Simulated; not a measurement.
**Deforming CuO**

```yaml
crystal:
  lattice:
    - [0.00000, 2.26180, 2.26180]
    - [2.26180, 0.00000, 2.26180]
    - [2.26180, 2.26180, 0.00000]
  atoms:
    - { symbol: Cu, position: [0.00000, 0.00000, 0.00000] }
    - { symbol: O, position: [0.25000, 0.25000, 0.25000] }
```

Atom numbers follow the list: Cu1, O2.

Conventional cell: a = 4.524 Å, b = 4.524 Å, c = 4.524 Å, α = 90.00°, β = 90.00°, γ = 90.00°. Around Cu (atom 1) lie 4 O at 1.96 Å. O (atom 2) has 4 Cu at 1.96 Å as nearest neighbours.

The structure comes from a relaxation in the same program, started in the zincblende type, and has space group F-43m. Whether it is a known phase or the ground state wasn't checked.

Level of theory: DFT, PBE, all-electron LAPW, scalar-relativistic.

Sampling and basis: a Γ-centred 16×16×16 k mesh, Fermi–Dirac smearing of 0.05 eV, basis error target 1 meV/atom, no spin polarisation.

The unchanged cell is at 0.05 GPa, so energy changes include a term −P ΔV where the volume moves.

In a metal, stresses and small energies carry noise from the k mesh.

x, y and z are the Cartesian axes of the cell as listed; fractional coordinates follow a strain, and an engineering shear is twice the off-diagonal strain component.

Problem. With this change (x and y strained by +3 %, z held), what becomes of the energy and stress?

Solution. Energy change +17 meV/atom; stress change (xx, yy, zz, yz, xz, xy) -7.38, -7.38, -6.60, 0.00, 0.00, 0.00 GPa, compression positive.

Problem. With this change (x and y strained by -2 %, z held), what becomes of the energy and stress?

Solution. Energy change +9 meV/atom; stress change (xx, yy, zz, yz, xz, xy) 6.14, 6.14, 5.93, 0.00, 0.00, 0.00 GPa, compression positive.

Run times: 3 timed runs behind this (inputs of 2 atoms) took 57 to 96 s of wall time each, on one thread of AMD EPYC 7R43 (Zen 3) or Arm Neoverse V2. Launch command: `dft run input.yaml --threads 1 --pin off --max-ram 2048MiB --backend cpu --events-out ev --progress --plain --runs-dir out`. The hosts were shared, so the times are rough. The program was a development build.
